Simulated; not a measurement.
Run this with the program, Python API and show what comes out.

Script `random_alloy_bes.py`:
```python
"""Random S-Se cells of 8 mixed sites, after relaxing atoms and volume at fixed cell shape."""

from collections import Counter

import dft as az
import numpy as np


def zincblende(A, B, a):
    return (
        az.Lattice.fcc(a)
        .space_group(216)
        .atom(A, [0, 0, 0])
        .atom(B, [0.25, 0.25, 0.25])
        .primitive()
    )

A_FIRST, A_LAST = 4.85, 5.07


def solve(name, crystal):
    calc = crystal.calculation()
    calc = calc.functional("PBE")
    calc = calc.basis(500)
    calc = calc.kpoints(spacing=0.3)
    calc = calc.occupations("fermi_dirac", width=0.02)
    calc = calc.band_table()
    calc = calc.relax(force_tolerance=0.02, max_steps=60, fix_cell=["shape"])
    return calc.run(threads=1, backend="cpu")


def volume_per_atom(outcome):
    return abs(np.linalg.det(outcome.lattice.cell_ang)) / len(outcome.lattice.sites)


def counts(outcome):
    return Counter(site.symbol for site in outcome.lattice.sites)


def gap_ev(outcome):
    # nan where the run reports no band edges: a metal, overlapping bands, or a gap that is small against the smearing
    edges = outcome.report.get("band_edges_ev")
    return edges[1] - edges[0] if edges else float("nan")

phases = {"BeS": zincblende("Be", "S", A_FIRST), "BeSe": zincblende("Be", "Se", A_LAST)}
for k in [3, 5]:
    a = A_FIRST + (A_LAST - A_FIRST) * k / 8
    supercell = zincblende("Be", "S", a).supercell(2).resolved()
    for seed in [22]:
        drawn = supercell.site_disorder().occupy("S", S=8 - k, Se=k).random(seed=seed)
        phases[f"S{8 - k}Se{k} seed {seed}"] = drawn.crystal

done = {name: solve(name, crystal) for name, crystal in phases.items()}

# mixing quantities against the straight line between the end members, both on this lattice
x = {name: counts(o)["Se"] / (counts(o)["S"] + counts(o)["Se"]) for name, o in done.items()}
first, last = min(x, key=x.get), max(x, key=x.get)
energy = {name: o.report["energy_sigma0_ev"] / len(o.lattice.sites) for name, o in done.items()}
volume = {name: volume_per_atom(o) for name, o in done.items()}
rows = []
for name in sorted(done, key=x.get):
    line = lambda table: (1 - x[name]) * table[first] + x[name] * table[last]
    rows.append((name, x[name], 1000 * (energy[name] - line(energy)), volume[name], 100 * (volume[name] / line(volume) - 1), gap_ev(done[name])))
print("      cell       x(Se)  E_mix (meV/atom)  V (A^3/atom)  excess V (%)    gap (eV)")
for row in rows:
    print(f"{str(row[0]):>10}  {row[1]:10.3f}  {row[2]:+16.1f}  {row[3]:12.3f}  {row[4]:+12.2f}  {row[5]:10.2f}")
xs, gaps = np.array([row[1] for row in rows]), np.array([row[5] for row in rows])
bow = xs * (1 - xs)
if np.isfinite(gaps).all():
    print("bowing parameter of these cells", round(float(bow @ ((1 - xs) * gaps[0] + xs * gaps[-1] - gaps) / (bow @ bow)), 2), "eV")
```

Running `python random_alloy_bes.py` prints:
```text
      cell       x(Se)  E_mix (meV/atom)  V (A^3/atom)  excess V (%)    gap (eV)
       BeS       0.000              +0.0        14.490         +0.00        3.14
S5Se3 seed 22       0.375             +15.8        15.528         -0.22        2.55
S3Se5 seed 22       0.625             +15.3        16.243         -0.22        2.53
      BeSe       1.000              +0.0        17.351         +0.00        2.67
bowing parameter of these cells 1.57 eV
```

Notes:
- Semilocal gaps usually lie well under measured ones.
- Atoms and volume are relaxed with the cell's shape held, which in cells of lower than cubic symmetry can hide stresses and shift volumes.
- Gaps and levels are Kohn-Sham values on a finite set of k-points, without spin-orbit coupling.
- Cells of eight mixed sites are far from the random limit, and both end members stand on the same lattice, which need not be their own. Differences under 10 to 15 meV an atom lie within the error of mesh and functional.
- The cells are prototypes set up for this calculation and needn't exist.
- Timing: 5.3 min on 1 thread of Arm Neoverse V1, on a shared host, peak memory 0.72 GiB.
